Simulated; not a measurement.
All-electron DFT: Tl

System: elemental Tl built from the ReO3 structure and then distorted.

PBE on full-potential LAPW: scalar relativity, no spin–orbit coupling, point nuclei. k-points 2×2×2 (shift 0.5, 0.5, 0.5 mesh steps), Fermi–Dirac smearing of 0.15 eV. The mesh is coarse, so the numbers hold for this sampling and aren't converged over the zone. For a metal, stress, forces and moments on so few k-points can be far from the converged ones. Spin-restricted. Labels count atoms in the order given.

Lattice in Å, fractional positions:
```yaml
crystal:
  lattice:
    - [6.17282, 0.04825, 0.10763]
    - [0.04825, 5.86763, -0.01521]
    - [0.10763, -0.01521, 6.15287]
  atoms:
    - { symbol: Tl, position: [0.60940, 0.68981, 0.85120] }
    - { symbol: Tl, position: [0.22449, 0.68689, 0.82859] }
    - { symbol: Tl, position: [0.71308, 0.15917, 0.85765] }
    - { symbol: Tl, position: [0.69787, 0.66196, 0.33163] }
```

| atom | Fx (eV/Å) | Fy (eV/Å) | Fz (eV/Å) |
| --- | --- | --- | --- |
| Tl1 | 4.543 | -0.538 | 0.191 |
| Tl2 | -5.826 | -0.081 | -0.548 |
| Tl3 | 0.772 | 0.786 | 0.037 |
| Tl4 | 0.511 | -0.167 | 0.319 |

Stress xx yy zz yz xz xy in GPa, positive in compression: 11.44 1.41 2.36 -0.05 0.95 0.62.

```
All-electron free energy E − TS (its zero hangs on the relativistic scheme and nucleus) : -2203671.506 eV
Pressure                                                                                : 5.07 GPa
Largest force                                                                           : 5.853 eV/Å
```
